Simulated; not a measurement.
## YBeGe: relaxation

The input file (plane waves):

```yaml
crystal:
  lattice:
    - [3.85584329, 0.0163283, 0.00361855]
    - [1.90687845, -4.85866041, -0.06415136]
    - [-0.00515021, -0.07284253, -5.44658912]
  atoms:
    - { symbol: "Y", position: [0.299888, 0.39982, 0.756915] }
    - { symbol: "Y", position: [0.705471, 0.592537, 0.263617] }
    - { symbol: Ge, position: [0.576106, 0.805709, 0.743738] }
    - { symbol: Ge, position: [0.382312, 0.216984, 0.260521] }
    - { symbol: Be, position: [0.992958, 0.992957, 0.015601] }
    - { symbol: Be, position: [0.006447, 0.002109, 0.482456] }
kpoints:
  mp_grid: { grid: [5, 4, 4], shift: [0.0, 0.5, 0.0] }
magnetization:
  spin_polarized: false
scf:
  occupations: { method: fermi_dirac, width: 0.1408 }
  lower_state_search: "off"
hamiltonian:
  pseudopotentials: { kind: paw }
  xc: r2scan
basis:
  ecutwfc: 500
  fft_grid_basis: typed
relax:
  max_steps: 40
output:
  forces: true
  stress: true
  eigenvalues: true
  populations: true
  elf: true
  write_potential: true
  volumetric_format: npy
  dos:
    e_range: [-12, 8]
    de: 0.05
    projected: { site_lists: { Be: [Be], Ge: [Ge], "Y": ["Y"] } }
  bader: false
checkpoint:
  read: saved_state
```

The command:

```bash
dft run input.yaml --threads 2 --pin off --max-ram 3584MiB --backend cpu --events-out ev --progress --plain --runs-dir out
```

Origin of the cell: a known structure type with other elements, at an estimated volume, so it need not be a known compound.

The saved state is a converged single point of the same cell.

Steps:

| step | ΔF (meV/atom) | max force component (eV/Å) | SCF iterations | step was |
| --- | --- | --- | --- | --- |
| 1 | 0.0 | 2.329 | 6 | accepted |
| 2 | -37.7 | 1.468 | 7 | accepted |
| 3 | -61.6 | 0.192 | 6 | accepted |
| 4 | -63.7 | 0.020 | 6 | accepted |
| 5 | -63.7 | 0.005 | 6 | accepted |

Step 1, with forces in eV/Å:

```xyz
6
Lattice="3.856 0.016 0.004 1.907 -4.859 -0.064 -0.005 -0.073 -5.447" Properties=species:S:1:pos:R:3:forces:R:3 pbc="T T T" step=1
Y     1.915   -1.993   -4.147   -0.418    0.751   -0.220
Y     3.849   -2.887   -1.471   -0.250   -1.926    0.820
Ge    3.754   -3.959   -4.100    0.493   -1.083   -0.518
Ge    1.887   -1.067   -1.431    0.260    2.329    0.117
Be    5.722   -4.809   -0.145    0.111   -0.114   -0.041
Be    0.026   -0.045   -2.628   -0.196    0.043   -0.158
```

Step 2, with forces in eV/Å:

```xyz
6
Lattice="3.856 0.016 0.004 1.907 -4.859 -0.064 -0.005 -0.073 -5.447" Properties=species:S:1:pos:R:3:forces:R:3 pbc="T T T" step=2
Y     1.879   -1.932   -4.177    0.051   -0.786    0.560
Y     3.834   -3.045   -1.359   -0.066    1.468   -0.816
Ge    3.789   -4.053   -4.153    0.118    0.536    0.516
Ge    1.898   -0.886   -1.423    0.069   -0.976   -0.259
Be    5.742   -4.820   -0.150   -0.007   -0.201    0.065
Be    0.010   -0.025   -2.662   -0.164   -0.041   -0.066
```

Step 3, with forces in eV/Å:

```xyz
6
Lattice="3.856 0.016 0.004 1.907 -4.859 -0.064 -0.005 -0.073 -5.447" Properties=species:S:1:pos:R:3:forces:R:3 pbc="T T T" step=3
Y     1.891   -1.998   -4.154   -0.006   -0.048   -0.060
Y     3.824   -2.939   -1.399    0.000    0.062    0.131
Ge    3.821   -4.059   -4.085    0.048    0.050   -0.188
Ge    1.896   -0.882   -1.465   -0.017   -0.095    0.192
Be    5.741   -4.878   -0.142   -0.012    0.106   -0.005
Be   -0.021   -0.006   -2.677   -0.013   -0.075   -0.069
```

Step 4, with forces in eV/Å:

```xyz
6
Lattice="3.856 0.016 0.004 1.907 -4.859 -0.064 -0.005 -0.073 -5.447" Properties=species:S:1:pos:R:3:forces:R:3 pbc="T T T" step=4
Y     1.895   -1.998   -4.142    0.002   -0.002    0.020
Y     3.822   -2.936   -1.407   -0.002    0.004   -0.019
Ge    3.833   -4.052   -4.126   -0.001    0.020    0.019
Ge    1.886   -0.883   -1.422   -0.006   -0.020   -0.016
Be    5.740   -4.851   -0.096    0.005    0.000    0.006
Be   -0.023   -0.041   -2.730    0.002   -0.001   -0.009
```

Step 5, with forces in eV/Å:

```xyz
6
Lattice="3.856 0.016 0.004 1.907 -4.859 -0.064 -0.005 -0.073 -5.447" Properties=species:S:1:pos:R:3:forces:R:3 pbc="T T T" step=5
Y     1.895   -1.995   -4.141    0.002   -0.002   -0.004
Y     3.821   -2.938   -1.407    0.001    0.003    0.003
Ge    3.834   -4.047   -4.123   -0.001   -0.004   -0.004
Ge    1.883   -0.886   -1.425    0.000    0.005    0.004
Be    5.742   -4.851   -0.084   -0.001    0.001    0.001
Be   -0.023   -0.044   -2.742   -0.001   -0.002   -0.001
```

| Quantity | Value |
| --- | --- |
| Free energy lowered by | 63.7 meV/atom |
| Final pressure | 6.73 GPa |
| Relaxation steps listed | 5 |

Caveats: the SCF threshold is looser than advised for a stress; the k mesh is coarse if the cell is a metal.

The run took 140 s of wall time on 2 CPU thread(s) of a shared host, from a saved density.
